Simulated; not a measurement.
## Moments in GdBi

```
Gd Bi
1.0
     0.00000    3.20359    3.20359
     3.20359    0.00000    3.20359
     3.20359    3.20359    0.00000
Gd Bi
1 1
Direct
  0.00000 0.00000 0.00000
  0.50000 0.50000 0.50000
```

Atom numbers follow the list: Gd1, Bi2.

The cell was built from the rocksalt type and relaxed in the same program, and has space group Fm-3m; it needn't be a known or the stable phase.

Semilocal functionals without a Hubbard term describe localised f shells poorly; where the shell is localised, the real material differs.

The magnetic state is the one reached from the start moments; no search over orders was made, so it needn't be the ground state.

The calculation used DFT, PBE, all-electron LAPW, scalar-relativistic.

The runs use a Γ-centred 11×11×11 k mesh, Fermi–Dirac smearing of 0.05 eV, basis error target 0.25 meV/atom. PBE unless a row says otherwise.

Energies are extrapolated to zero smearing; site moments are those inside atomic spheres.

The runs: ferromagnetic start; no spin polarisation; spin-orbit coupling on.

(1) Which of the states with an energy lies lowest?

(2) Tabulate energies, moments and gaps of the runs.

## Answers

(1) The row "ferromagnetic start", by 3836 meV/atom under the next. Orders that need a larger cell weren't tried.

(2) 
```csv
run,E − E(first) (meV/atom),spin moment Gd1 (μB),cell spin moment (μB),gap (eV),P (GPa)
ferromagnetic start,0,6.98,6.98,none,0.0
no spin polarisation,3836,0,0,none,0.7
spin-orbit coupling on,–,–,6.91,none,-0.2
```

Run times: 3 timed runs behind this (inputs of 2 atoms) needed 82 s to 12 min of wall time each, on one thread of Intel Xeon Platinum 8488C (Sapphire Rapids), where recorded. Launch command: `dft run input.yaml --threads 1 --pin off --max-ram 3072MiB --backend cpu --events-out ev --progress --plain --runs-dir out`. Some hosts were shared, and the program was a development build.
